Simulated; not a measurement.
# A series in volume per atom on Cu₂O₃

All results are calculated (development build). Equation of state of a cubic crystal from periodic Kohn-Sham density functional theory without spin; pressure corrected for the finite basis.

Cell of the first row (space group Pn-3m, No. 224):
```
cell vectors (Å)
   4.6038     0.0000     0.0000
   0.0000     4.6038     0.0000
   0.0000     0.0000     4.6038
atoms (fractions of the cell vectors)
Cu  0.25000  0.25000  0.25000
Cu  0.75000  0.75000  0.25000
Cu  0.75000  0.25000  0.75000
Cu  0.25000  0.75000  0.75000
O   0.50000  0.00000  0.00000
O   0.00000  0.50000  0.00000
O   0.00000  0.00000  0.50000
O   0.50000  0.50000  0.00000
O   0.50000  0.00000  0.50000
O   0.00000  0.50000  0.50000
```

Settings of every row: formula Cu2O3; structure type cubic X2O3; functional PBE; spin treatment none; k mesh 12x12x12; occupation method fermi-dirac; occupation width 0.061225619 eV; wave cutoff 700 eV; datasets hard PAW; density cutoff ratio 4.

Limits: a cubic model structure, not a phase known at ambient conditions; modest k-mesh, values are not fully converged in k; no spin polarisation, a magnetic state may lie lower.

| row | volume per atom (Å³) | energy above lowest point (meV/atom) | pressure (GPa) |
| --- | --- | --- | --- |
| 1 | 9.758 | 21.14 | 11.542 |
| 2 | 9.965 | 9.02 | 7.244 |
| 3 | 10.173 | 2.17 | 3.413 |
| 4 | 10.38 | 0 | -0.002 |
| 5 | 10.588 | 2.01 | -3.046 |
| 6 | 10.796 | ? | ? |
| 7 | 11.003 | 16.81 | -8.173 |

Question: what energy above lowest point and pressure should row 6 give?

Worked fit of energy above lowest point. Take u = (V_r/V)^(2/3) − 1 with V_r = 10.277 Å³ an atom, which is twice the finite (Eulerian) strain; such expansions in the strain, on which the Birch-Murnaghan equation of state is built, carry the rest volume and the bulk modulus. The shown rows have u = 0.03515, 0.02077, 0.0068, -0.00663, -0.01968, -0.04449. Least squares give energy above lowest point = 0.522 + 158.43 × u + 12005.7 × u² + 4863 × u³ meV/atom; a parabola predicts inner rows, each left out in turn, worse (root mean square 0.096 against 0.024 meV/atom). The rows lie off it by 0.00, -0.02, 0.01, 0.00, -0.01, 0.00. Its lowest point lies at u = -0.0066, or V = 10.38 Å³ an atom, and the curvature there gives the bulk modulus at fixed shape and fractions, B = (4/9)(1 + u)² E″(u)/V = 161 GPa. The withheld row has u = -0.03231, so the fit gives 0.522 + 158.43 × (-0.03231) + 12005.7 × (-0.03231)² + 4863 × (-0.03231)³ = 7.77 meV/atom.

The calculation gave 7.75 meV/atom. The fit lies 0.02 meV/atom (0.095 % of the column's range) above it; its largest miss of a shown row is 0.02 meV/atom.

Worked fit of pressure. Take u = (V_r/V)^(2/3) − 1 with V_r = 10.277 Å³ an atom, which is twice the finite (Eulerian) strain; such expansions in the strain, on which the Birch-Murnaghan equation of state is built, carry the rest volume and the bulk modulus. The shown rows have u = 0.03515, 0.02077, 0.0068, -0.00663, -0.01968, -0.04449. Least squares give pressure = 1.6475 + 253.333 × u + 770.3 × u² + 847 × u³ GPa; a parabola predicts inner rows, each left out in turn, worse (root mean square 0.018 against 0.0089 GPa). The rows lie off it by 0.001, -0.005, 0.007, -0.004, 0.000, 0.000 (root mean square 0.0039 GPa). The pressure vanishes at u = -0.0066, or V = 10.38 Å³ an atom, and there the bulk modulus at fixed shape and fractions is B = −V dP/dV = (2/3)(1 + u) dP/du = 161 GPa. The withheld row has u = -0.03231, so the fit gives 1.6475 + 253.333 × (-0.03231) + 770.3 × (-0.03231)² + 847 × (-0.03231)³ = -5.762 GPa.

The calculation gave -5.758 GPa. The fit lies 0.004 GPa (0.02 % of the column's range) below it; its largest miss of a shown row is 0.007 GPa.
